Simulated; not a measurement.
Equation of state of antimony, hcp

These are results of DFT, r2SCAN, plane waves (500 eV) with PAW, scalar-relativistic, not measurements. The PAW files were generated under PBE, with cores re-solved for the functional.

The cell is scaled uniformly from the relaxed one, with fractional coordinates and shape fixed. Energies are extrapolated to zero smearing, pressures are those at the given smearing. Magnetic state: spin not included.

```tsv
V (Å³/atom)	E − E₀ (meV/atom)	P (GPa)
23.806	99.3	10.85
24.888	41.9	6.49
25.970	10.6	3.04
27.052	0.1	0.28
28.134	6.3	-1.96
29.216	26.1	-3.76
30.298	56.9	-5.22
```

Q: Fit a third-order Birch-Murnaghan equation.

A: V₀ = 27.15 Å³/atom, B₀ = 61 GPa, B₀′ = 4.4.

Run times: 7 timed runs behind this (r2SCAN equation of state) needed 12 to 20 s of wall time each (median 15 s), on one thread of Intel Xeon Platinum 8259CL (Skylake/Cascade Lake). Shared hosts; development build.
